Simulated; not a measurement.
Crystal: CuO.

```
Cu O
1.0
     3.42205    0.00000    0.00000
     0.00000    3.42205    0.00000
     0.00000    0.00000    4.26046
Cu O
2 2
Direct
  0.00000 0.50000 0.00000
  0.50000 0.00000 0.50000
  0.00000 0.00000 0.25000
  0.00000 0.00000 0.75000
```

Measurements of this composition are mostly on another form, of space group No. 15.

Base run:

```yaml
Program: an electronic-structure code
Functional: BLYP
Potentials_or_basis: built-in PAW
Cutoff: 420 eV
Density_cutoff: 1680 eV
k_mesh: 8 × 8 × 6
Occupations: fermi-dirac, width 0.05 eV
Spin: no spin polarisation
```

Its results: band gap on the k mesh none (metal or under the smearing width); pressure 2.2 GPa.

Q: The run is repeated on the same cell with these changes: functional from BLYP to PBEsol. What comes out?

A: Band gap on the k mesh none (metal or under the smearing width); pressure -9.0 GPa.

PBEsol binds more tightly than BLYP, so the same cell stands under less pressure.

Caveats: the run has no spin polarisation; semilocal functionals often make such compounds metallic where correlation or magnetic order opens a gap, which also shifts bond lengths; the PAW data sets come from PBE, with cores solved anew for the run's functional, which leaves a small shift of forces and pressure; the potentials were made for another functional, which shifts forces and pressure (some runs).

Not every run made on this cell is shown here.

Cost: of two timed runs behind this (inputs of 4 atoms), the shorter took 6.1 s of wall time and the longer 7 s, on 2 threads of Arm Neoverse V1. Of these: BLYP band structure, 7 s. Launch command: `dft run input.yaml --threads 2 --pin off --max-ram 5632MiB --backend cpu --events-out ev --progress --plain --runs-dir out`. The hosts were shared, so the times are rough. The program was a development build.
